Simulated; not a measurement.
Level of theory: DFT PBE, scalar-relativistic, plane waves, PAW. All cells share a 420 eV cutoff and Γ-centred k meshes spaced at most about 0.3 Å⁻¹ (2π included). No spin polarisation in the final relaxations.

All energies are static (0 K, no zero-point motion). All come from trial cells, and lower structures may exist.

Task: Which of these relaxed structures of InGa2N3 is the lowest in energy?
A.

```cif
data_structure
_symmetry_space_group_name_H-M 'P-3m1'
_symmetry_Int_Tables_number 164
_cell_length_a 3.1229
_cell_length_b 3.1229
_cell_length_c 7.6857
_cell_angle_alpha 90.000
_cell_angle_beta 90.000
_cell_angle_gamma 120.000
_cell_volume 64.91
loop_
_atom_site_label
_atom_site_type_symbol
_atom_site_symmetry_multiplicity
_atom_site_Wyckoff_symbol
_atom_site_fract_x
_atom_site_fract_y
_atom_site_fract_z
_atom_site_occupancy
In1 In 1 b 0.00000 0.00000 0.50000 1
Ga1 Ga 2 d 0.33333 0.66667 0.15882 1
N1 N 1 a 0.00000 0.00000 0.00000 1
N2 N 2 d 0.66667 0.33333 0.31283 1
```

B.

```cif
data_structure
_symmetry_space_group_name_H-M 'I4/mmm'
_symmetry_Int_Tables_number 139
_cell_length_a 3.1547
_cell_length_b 3.1547
_cell_length_c 13.2474
_cell_angle_alpha 90.000
_cell_angle_beta 90.000
_cell_angle_gamma 90.000
_cell_volume 131.84
loop_
_atom_site_label
_atom_site_type_symbol
_atom_site_symmetry_multiplicity
_atom_site_Wyckoff_symbol
_atom_site_fract_x
_atom_site_fract_y
_atom_site_fract_z
_atom_site_occupancy
In1 In 2 a 0.00000 0.00000 0.00000 1
Ga1 Ga 4 e 0.50000 0.50000 0.17232 1
N1 N 4 e 0.50000 0.50000 0.32595 1
N2 N 2 b 0.50000 0.50000 0.00000 1
```

Result: A. It has In and Ga ordered on rock salt sites, space group P-3m1 (No. 164); the next, B, with In and Ga ordered on rock salt sites, space group I4/mmm (No. 139), lies 22 meV/atom higher. Counting N atoms around Ga and In (those within 1.25 times the shortest such distance or 1.15 times the sum of covalent radii; a plus sign parts nearer from farther groups), the lowest has In 6, Ga 6 and the next has In 6, Ga 1+5. Even the lowest lies +0.19 eV/atom against the elements.

Cells relaxed within their symmetry can be saddle points. Some types were kept out of the candidates beforehand, so the set may lack a known form.

Time and hardware: of two of the runs behind this (PBE cell relaxation; inputs of 6 atoms), the shorter needed 25 s of wall time and the longer 99 s, on one thread of Intel Xeon Platinum 8488C (Sapphire Rapids). Launch command: `dft run input.yaml --threads 1 --pin off --max-ram 2560MiB --backend cpu --events-out ev --progress --plain --runs-dir out`. The hosts were shared, so the times are rough. The program was a development build.
